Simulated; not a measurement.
## Energy ranking of GaSi structures

Theory: DFT PBE, scalar-relativistic, plane waves, PAW. Settings: cutoff 420 eV, Γ-centred meshes spaced at most about 0.3 Å⁻¹, and about 0.25 Å⁻¹ or finer for metals (2π included), Gaussian smearing. No spin polarisation.

The zero of energy is the elements' standard structures at the same level; no fitted shifts are applied.

These are static total energies at zero pressure. Only the structures computed here compete, so a lower one can exist. For metals, differences of a few meV/atom aren't resolved.

Invented guesses were relaxed alike, and ends that match in structure were merged. ΔE counts from the first row. Coordination counts Si atoms around Ga (those within 1.25 times the shortest such distance or 1.15 times the sum of covalent radii; a plus sign parts nearer from farther groups; the shortest distance is added where it is long for a bond). The ends were matched against large subsets of the Crystallography Open Database and the Materials Project, so a missing match doesn't prove that a structure is unreported.

```tsv
#	reached from	type and space group	atoms	Å³/atom	coordination	ΔE (meV/atom)	gap on mesh (eV)	in databases
1	VS type (Pnma)	MnP, Pnma (No. 62)	8	17.9	Ga 5+1	0	0.00	no match
2	CrB type (Cmcm)	CrB, Cmcm (No. 63)	4	17.7	Ga 5+2	7	0.00	no match
3	a relaxed cell, shaken at random and relaxed again	P-1 (No. 2)	4	17.4	Ga 5	13	0.00	no match
4	5-, 6-connected net, elements by coordination, changed on relaxing	P4/mmm (No. 123)	2	17.9	Ga 4	65	0.00	no match
5	zinc blende type (F-43m)	zinc blende, F-43m (No. 216)	2	22.6	Ga 4	83	0.00	no match
6	FeO type (R-3m), changed on relaxing	rock salt, Fm-3m (No. 225)	2	18.0	Ga 6	83	0.00	no match
7	ordered superstructure of fcc	CuAu (L1_0), P4/mmm (No. 123)	2	16.9	Ga 8 from 2.9 Å	126	0.00	no match
```

The lowest: Space group Pnma (No. 62), orthorhombic, a = 5.312 Å, b = 3.539 Å, c = 7.616 Å. Ga is surrounded by 5 Si at 2.61–2.83 Å, 2 Ga at 2.92 Å, 1 Si at 3.10 Å and 2 Ga at 3.15 Å; around Si lie 2 Si at 2.45 Å, 5 Ga at 2.61–2.83 Å and 1 Ga at 3.10 Å. Its energy over the elements is +0.23 eV/atom. The separate elements lie lower, so it is unstable against them. An observed structure of this formula, if there is one, may be missing.

```xyz
8
Lattice="5.3121 0.0000 0.0000 0.0000 3.5387 0.0000 0.0000 0.0000 7.6158" Properties=species:S:1:pos:R:3 pbc="T T T"
Ga    5.2342    0.8847    6.3134
Ga    2.7340    2.6540    2.5055
Ga    2.5781    0.8847    5.1103
Ga    0.0780    2.6540    1.3024
Si    0.6822    0.8847    3.3098
Si    1.9738    2.6540    7.1177
Si    3.3383    0.8847    0.4981
Si    4.6299    2.6540    4.3060
```

The second: Space group Cmcm (No. 63), orthorhombic, a = 3.839 Å, b = 10.362 Å, c = 3.568 Å. Around Ga lie 5 Si at 2.69–2.74 Å and 2 Si at 3.15 Å; Si is surrounded by 2 Si at 2.46 Å and 5 Ga at 2.69–2.74 Å. Counting Si atoms around Ga, the first has Ga 5+1 and the second has Ga 5+2. The first and the second both hold Si–Si chains. Shaken at random and relaxed again, row 4 falls into row 3, 52 meV/atom lower, so it is a saddle point or a shallow minimum. Cells without such a test can be saddle points.

```
Ga Si
1.0
     1.91974   -5.18115    0.00000
     1.91974    5.18115    0.00000
     0.00000    0.00000    3.56814
Ga Si
2 2
Direct
  0.84131 0.15869 0.75000
  0.15869 0.84131 0.25000
  0.58175 0.41825 0.75000
  0.41825 0.58175 0.25000
```

Some candidate types were left out of the draw beforehand, so a known form may be missing.
